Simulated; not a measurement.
Level of theory: DFT PBE, scalar-relativistic, plane waves, PAW. All cells share a 420 eV cutoff and Γ-centred k meshes spaced at most about 0.3 Å⁻¹ (about 0.25 or finer for metals, 2π included). No spin polarisation.

These are static total energies at zero pressure.

Two forms of LuBeSi₄ were relaxed alike.

A.

```
CELL_PARAMETERS angstrom
3.11485 0.00000 0.00000
-1.55742 2.69754 0.00000
0.00000 0.00000 11.47001
ATOMIC_POSITIONS crystal
Lu 0.00000 0.00000 0.00000
Be 0.00000 0.00000 0.50000
Si 0.66667 0.33333 0.79485
Si 0.66667 0.33333 0.36165
Si 0.33333 0.66667 0.63835
Si 0.33333 0.66667 0.20515
```

B.

```
CELL_PARAMETERS angstrom
3.66172 0.00000 0.00000
0.00000 3.66172 0.00000
0.00000 0.00000 7.35830
ATOMIC_POSITIONS crystal
Lu 0.00000 0.00000 0.50000
Be 0.50000 0.50000 0.00000
Si 0.00000 0.50000 0.80097
Si 0.50000 0.00000 0.80097
Si 0.00000 0.50000 0.19903
Si 0.50000 0.00000 0.19903
```

Problem. Which is lower in energy, and by how much?

Solution. B is lower, by 0.33 eV/atom. A has space group P-3m1 (No. 164), 16.1 Å³/atom and no gap on its mesh; B has space group P4/mmm (No. 123), 16.4 Å³/atom and no gap. Counting Si atoms around Be and Lu (those within 1.25 times the shortest such distance or 1.15 times the sum of covalent radii), A has Lu 6, Be 6 and B has Lu 8, Be 8. A holds Si–Si nets (shortest 2.54 Å); in B the shortest Si–Si distance is 2.59 Å, near bonding range too. In A, around Lu lie 6 Si at 2.96 Å and 6 Lu at 3.11 Å; Be is surrounded by 6 Si at 2.40 Å; Si on its first site has 3 Si at 2.54 Å, 3 Lu at 2.96 Å and 6 Si at 3.11 Å; 1 more site not described. In B, around Lu lie 8 Si at 2.87 Å; around Be lie 8 Si at 2.34 Å; Si has 2 Be at 2.34 Å, 4 Si at 2.59 Å, 2 Lu at 2.87 Å and 1 Si at 2.93 Å. Both come from invented guesses.

Cells relaxed within their symmetry can be saddle points.
